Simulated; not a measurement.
An input:

```yaml
crystal:
  lattice:
    - [2.2645998697, 0.0, 0.0]
    - [-1.1322999349, 1.9612010165, 0.0]
    - [0.0, 0.0, 3.5612588026]
  atoms:
    - { symbol: Be, position: [0.3333333333, 0.6666666667, 0.25] }
    - { symbol: Be, position: [0.6666666667, 0.3333333333, 0.75] }
hamiltonian:
  xc: r2scan
  pseudopotentials:
    kind: paw
    paw:
      Be: "pseudopotentials/Be.paw"
basis:
  ecutwfc: 250
  fft_grid_basis: typed
kpoints:
  mp_grid: { grid: [16, 16, 9], shift: [0, 0, 0] }
magnetization:
  spin_polarized: false
scf:
  occupations: { method: fermi_dirac, width: 0.1 }
  lower_state_search: "off"
output:
  stress: true
```

Output

```
Warning: basis.ecutwfc = 250 eV is below the records' recommended 500 eV, and the density's cutoff is lower with it unless basis.ecutrho_ratio is high enough to keep the records' density cutoff: compare with a run at a higher cutoff
Engine: dft, aarch64-unknown-linux-gnu
Pseudopotentials: kind: paw
Pseudopotential: Be, paw, valence charge 2, recommended cutoff 500 eV (meta_gga) 
Functional definition: r2SCAN
  parameter k0 = 0.174
  parameter k1 = 0.065
  parameter a1 = 4.9479
  exchange = r2scan_x(k0 = k0, k1 = k1, a1 = a1)
  correlation = r2scan_c
Crystal: 2 atoms, lattice volume = 15.817 Å³
Basis set: ecut = 250 eV, 135 PW (Γ), exchange–correlation on 48×48×80 points (64 copies of the dense FFT grid, shifted against one another)
Bands: 6, of which v1, the nominal top of the filled ones, is band 2 counted from 1 (1 counted from 0)
Symmetry: 24 space group operations
Space group: P63/mmc (ITA 194), of the structure as read, at distance tolerance 2.5e-5 Å
k-points: 150 of 2304
Non-local potential: Be, projectors of the file, l = 0: 2, l = 1: 2, l = 2: 1
PAW form: soft (Blöchl's): semilocal exchange-correlation on the pseudo side does not see the compensation charge
PAW frozen core: Be, regenerated for the run's functional (the file was generated under x = pbe(κ = 0.804, μ = 0.2195149727645171), c = pbe(β = 0.06672455060314922))
PAW one-centre angular grid: Be, 302 points (default); XC on 255 of its mesh's 2635 points in the sphere
Initial density: superposition of atomic densities (neutral atoms: chi_scale 0, normalization atom), corrected by the library's trained network
Initial wavefunctions: pseudopotential atomic-orbital guess
Functional: x = r2scan, c = r2scan; τ floored in thin density (d = 2e-4 eV/Å³)
SCF iter   1: F=-186.635590 eV  HF=-186.622228 eV  |F-HF|=1.34e-2  |Δ(HF+E_count)|=         —  Δρ=4.40e-3  dr2=2.04e-3  dr2_τ=5.54e-2  ethr=1.77e-3  ⟨swp⟩=5.2  Hψ=7645  notcnv=0
SCF iter   2: F=-186.636955 eV  HF=-186.637210 eV  |F-HF|=2.55e-4  |Δ(HF+E_count)|=   1.50e-2  Δρ=3.85e-3  dr2=1.77e-3  dr2_τ=1.40e-5  ethr=5.11e-5  ⟨swp⟩=2.0  Hψ=3000  notcnv=0
SCF iter   3: F=-186.636979 eV  HF=-186.636982 eV  |F-HF|=3.14e-6  |Δ(HF+E_count)|=   2.27e-4  Δρ=8.28e-4  dr2=6.48e-5  dr2_τ=1.83e-5  ethr=4.42e-5  ⟨swp⟩=1.0  Hψ=900  notcnv=0
SCF iter   4: F=-186.636979 eV  HF=-186.636992 eV  |F-HF|=1.31e-5  |Δ(HF+E_count)|=   9.61e-6  Δρ=6.62e-4  dr2=5.52e-5  dr2_τ=3.15e-6  ethr=1.62e-6  ⟨swp⟩=1.8  Hψ=1098  notcnv=0
SCF iter   5: F=-186.636980 eV  HF=-186.636980 eV  |F-HF|=8.91e-8  |Δ(HF+E_count)|=   1.20e-5  Δρ=8.35e-5  dr2=8.52e-7  dr2_τ=5.15e-8  ethr=1.38e-6  ⟨swp⟩=1.0  Hψ=900  notcnv=0
SCF iter   6: F=-186.636980 eV  HF=-186.636980 eV  |F-HF|=1.54e-8  |Δ(HF+E_count)|=   9.86e-8  Δρ=3.36e-5  dr2=1.33e-7  dr2_τ=2.58e-9  ethr=2.13e-8  ⟨swp⟩=1.0  Hψ=903  notcnv=0
SCF iter   7: F=-186.636980 eV  HF=-186.636980 eV  |F-HF|=7.69e-9  |Δ(HF+E_count)|=   2.41e-8  Δρ=2.66e-5  dr2=8.67e-8  dr2_τ=5.31e-10  ethr=2.50e-9  ⟨swp⟩=3.0  Hψ=1952  notcnv=0
SCF 1 converged in 7 iterations: F = -186.636980 eV  dr2 = 8.67e-8
SCF converged after 7 iterations
Free energy (F): -186.636980 eV
Harris-Foulkes:  -186.636980 eV  (|F-HF|=7.69e-9)
Internal energy: -186.634083 eV  (E = F + TS)
E sigma→0 (E₀):  -186.635532 eV
Entropy (-TS):   -0.002897 eV (-1.448 meV/atom)
Fermi energy:    8.191509 eV
--- Per-component energies (eV) ---
  E_band       = 11.176014
  E_kinetic    = 41.745393
  E_local      = 6.409951  (includes V_loc(G=0)·N_el)
  E_nonlocal   = 8.424716
  E_hartree    = 0.093755
  E_xc         = -37.990527
  E_vxc        = -44.701804  (∫ρ·V_xc dr)
  E_paw        = -121.813479  (= ΣΔE_a)
  E_vpaw       = -2.655868  (= ΣTr[D̂ρ^β])
  E_aug_tail   = 0.000004  (compensation charges beyond the density's cutoff)
  E_vtau       = 1.766111  (kinetic-family band-sum trace: ∫τ·v_τ [+ j·A + Jᵃ·Aᵃ] dr)
  E_ewald      = -83.479843
  E_core_change = -0.024054  (= ΣΔE_core)
  E_smearing   = -0.002897  (= −TS)
  E_closure    = -0.000000  (closes the sum)
  Σ components = -186.636980   (vs F -186.636980, Δ=0.00e0)
--- Stress (GPa, compression-positive) ---
        0.489565       0.000000      -0.000000
        0.000000       0.489565       0.000000
       -0.000000       0.000000       0.560398
  P = ⅓ Tr σ = 0.5132 GPa (5.132 kbar)
```

Command:

```sh
dft run input.yaml --threads 2 --pin off --max-ram 5120MiB --backend cpu --events-out ev --progress --plain --runs-dir out
```

On 2 threads of Arm Neoverse V1 (shared host) this took about 0.76 s of wall time and 1.4 s of CPU time, with 0.25 GiB at the peak.
